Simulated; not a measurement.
YGa3N4 as one 8-atom ordering on the wurtzite lattice, 8 atoms and 70 valence electrons in a cell of about 104 Å³, was run 7 times in a PAW code, each time on 4 threads of Arm Neoverse V1, on a shared host. The times are single readings and vary with the host's load.

| run | k mesh | irreducible k | cutoff (eV) | plane waves | bands | SCF iterations | wall time | peak host memory (GiB) |
| --- | --- | --- | --- | --- | --- | --- | --- | --- |
| relaxation, PBE | 8×8×6 | 114 | 420 | 2121 | 43 | 69 | 110 s | 0.74 |
| relaxation, r2SCAN | 8×8×4 | 78 | 500 | 2635 | 43 | 42 | 95 s | 0.98 |
| bands, PBE | 8×8×6 | 114 | 420 | 2037 | 41 | 7 | 20 s | 0.76 |
| single point, r2SCAN | 8×8×6 | 114 | 500 | 2635 | 41 | 8 | ? | ? |
| single point, HSE06 | 4×4×4 | 24 | 420 | 2037 | 41 | 18 | 2.5 min | 2.5 |
| single point, PBE+SOC | 8×8×6 | 114 | 420 | 2037 | 82 | 11 | ? | ? |
| single point, PBE0 | 4×4×4 | 24 | 420 | 2037 | 41 | 17 | ? | ? |

(1) What time and memory did the runs marked ? need?

## Answers

(1)
```
                  run  wall time  peak host memory (GiB)
   single point, PBE0    2.4 min                     2.5
 single point, r2SCAN       30 s                       1
single point, PBE+SOC    2.4 min                     2.1
```

Only the levels marked +SOC include spin-orbit coupling.
